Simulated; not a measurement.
# Structure search: one V3S4 candidate

These are results of DFT PBE, scalar-relativistic, plane waves, PAW, not measurements. Cutoff 420 eV, Gaussian smearing, Γ-centred meshes. Cell and atoms relax first on a coarse mesh and then on a finer one. In between, the cell is made exact in the group found at 0.06 Å. In metals the finer mesh still leaves noise of several meV/atom or more. The steps can't lower the symmetry of their start, moments included. Collinear spin, starting moments 2 2 -2 0 0 0 0 μB in the order of the atoms.

The cell of V3S4 is invented: random cell by space group and Wyckoff sites (Im-3m, No. 229). The dimensions are guesses.

```
V S
1.0
    -3.38005    3.38005    3.38005
     3.38005   -3.38005    3.38005
     3.38005    3.38005   -3.38005
V S
3 4
Direct
  0.00000 0.50000 0.50000
  0.50000 0.00000 0.50000
  0.50000 0.50000 0.00000
  0.50000 0.50000 0.50000
  0.00000 0.00000 0.50000
  0.00000 0.50000 0.00000
  0.50000 0.00000 0.00000
```

The zero of energy is the elements' standard structures at the same level; no fitted shifts are applied.

Question: What does it relax into?

Answer: The symmetry stays Im-3m (No. 229). The volume per atom shrinks by 32.6 %, from 22.1 to 14.9 Å³. The shortest distance goes from 2.93 Å (V–S) to 2.57 Å (V–S). The energy falls by about 0.52 eV/atom (the start's value is from the coarse mesh). Conventional cell: a = 5.926 Å. V is surrounded by 8 S at 2.57 Å and 4 V at 2.96 Å; S is surrounded by 6 V at 2.57 Å and 6 S at 2.96 Å.

Space group Im-3m (No. 229). a = 5.926 Å, b = 5.926 Å, c = 5.926 Å, α = 90.00°, β = 90.00°, γ = 90.00°
```tsv
atom	site	symmetry	x	y	z
V	6b	4/mm.m	0.5000	0.0000	0.0000
S	8c	.-3m	0.2500	0.2500	0.2500
```

Question: How does it come out in energy, and is it a metal?

Answer: The formation energy is −0.37 eV/atom and the gap on the 10×10×10 mesh of the 7-atom cell is 0 eV (a metal). The net moment per atom is 0.24 μB and the moment by site is V 1.3 (×2), -1.1 μB.

Whether it is stable depends on the other phases of the system, which aren't compared here.

The last run used collinear spin and Gaussian smearing of 0.10 eV. No Hubbard U is applied to the 3d shell of V. The reference form of S is held partly by dispersion forces, which this level lacks. The magnetic state reached may not be the lowest. Symmetry constrained the relaxation, so the result can be a saddle point. In all, the 3 runs took 8.7 min on 1 thread of Arm Neoverse V1, on a shared host. Site moments count only spheres around the atoms; the net moment includes the space between them.
